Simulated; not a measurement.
## Ca₂ZrSe₄: a bulk modulus from differences

The cell was found from a structure generator's guess, not taken from experiment.

Method: DFT PBE, scalar-relativistic, plane waves, PAW. The final run on the 7-atom cell used 420 eV, a Γ-centred 4×4×8 mesh, 0.02 eV smearing and no spin polarisation.

```
Ca Zr Se
1.0
     4.25914   -5.85458    0.00000
     4.25914    5.85458    0.00000
     0.00000    0.00000    4.00882
Ca Zr Se
2 1 4
Direct
  0.50000 0.00000 0.50000
  0.00000 0.50000 0.50000
  0.00000 0.00000 0.00000
  0.76708 0.23292 0.00000
  0.22002 0.22002 0.50000
  0.77998 0.77998 0.50000
  0.23292 0.76708 0.00000
```

The cell was set to several volumes, with shape and atoms relaxed at each where symmetry leaves them free. Pressure is positive in compression, and energies count from the lowest row.

| row | V (Å³/atom) | P (GPa) | ΔE (meV/atom) | gap on mesh (eV) |
| --- | --- | --- | --- | --- |
| 1 | 25.133 | 5.92 | 57.1 | 0.77 |
| 2 | 25.990 | ? | ? | ? |
| 3 | 26.847 | 2.52 | 12.8 | 0.92 |
| 4 | 27.704 | 1.17 | 3.1 | 0.99 |
| 5 | 28.561 | 0.01 | 0.0 | 1.05 |
| 6 | 29.417 | -1.00 | 2.7 | 1.10 |
| 7 | 30.274 | -1.87 | 10.5 | 1.14 |
| 8 | 31.417 | -2.86 | 27.5 | 1.19 |

Question: Find B = −V·ΔP/ΔV from rows 4 and 6 and from rows 1 and 3, and from the two its slope B′ and its value B0 at zero pressure.

Answer: Rows 4 and 6 give −(27.704 + 29.417)/2 × (-1.00 − (1.17))/(29.417 − 27.704) = 36.2 GPa at a mean pressure of 0.08 GPa. Rows 1 and 3 give −(25.133 + 26.847)/2 × (2.52 − (5.92))/(26.847 − 25.133) = 51.6 GPa at a mean pressure of 4.22 GPa. So B′ = (51.6 − 36.2)/(4.22 − (0.08)) = 3.72 and B0 = 36.2 − 3.72 × (0.08) = 35.9 GPa. A third-order Birch–Murnaghan fit to all the energies gives B0 = 36.1 GPa and B′ = 3.9.

Question: Estimate the pressure and energy of row 2.

Answer: From row 5, V0 = 28.561 × (1 + (0.01)/35.9) = 28.569 Å³/atom. Murnaghan's form P = (B0/B′)·[(V0/V)^B′ − 1] gives (35.9/3.72) × [(28.569/25.990)^3.72 − 1] = 4.07 GPa; the computed pressure is 4.09 GPa, so the estimate is off by -0.02 GPa. The work of compression from row 3, with the mean of the two pressures, gives ΔE = 12.8 + (4.07 + 2.52)/2 × (26.847 − 25.990)/160.2 × 1000 = 30.4 meV/atom (1 eV/Å³ = 160.2 GPa); the computed value is 30.4 meV/atom.

Question: Fit the gap against pressure through the other rows and estimate it at the computed pressure of row 2.

Answer: Over the 7 rows the mean pressure is 0.5557 GPa and the mean gap is 1.023 eV. The sums of products of deviations are S_xx = 53.28 and S_xy = -2.569, so the slope is -2.569/53.28 = -0.04822 (r = -1.00, rms misfit 0.00 eV). At 4.09 GPa the line gives 1.023 + (-0.04822) × (4.09 − 0.5557) = 0.85 eV. The computed value is 0.85 eV, so the line is off by 0.00 eV, no more than the largest miss among the fitted rows (0.01 eV).

Kohn–Sham gaps at this level usually fall short of measured ones. All volumes keep the k mesh of the relaxed cell. A later test with randomly moved atoms came back to the same energy, though modes that don't fit the test's cell weren't probed.

Wall time of the runs with 7 atoms in the input, where recorded: PBE cell relaxation (2 runs), 91 s to 2.3 min each; PBE fixed-volume relaxation (7 runs), 2.4 to 2.7 min each. They ran on one thread of Arm Neoverse V1. Launch command: `dft run input.yaml --threads 1 --pin off --max-ram 2560MiB --backend cpu --events-out ev --progress --plain --runs-dir out`. Each time covers all that its run computed. The hosts were shared, so the times are rough. The program was a development build.
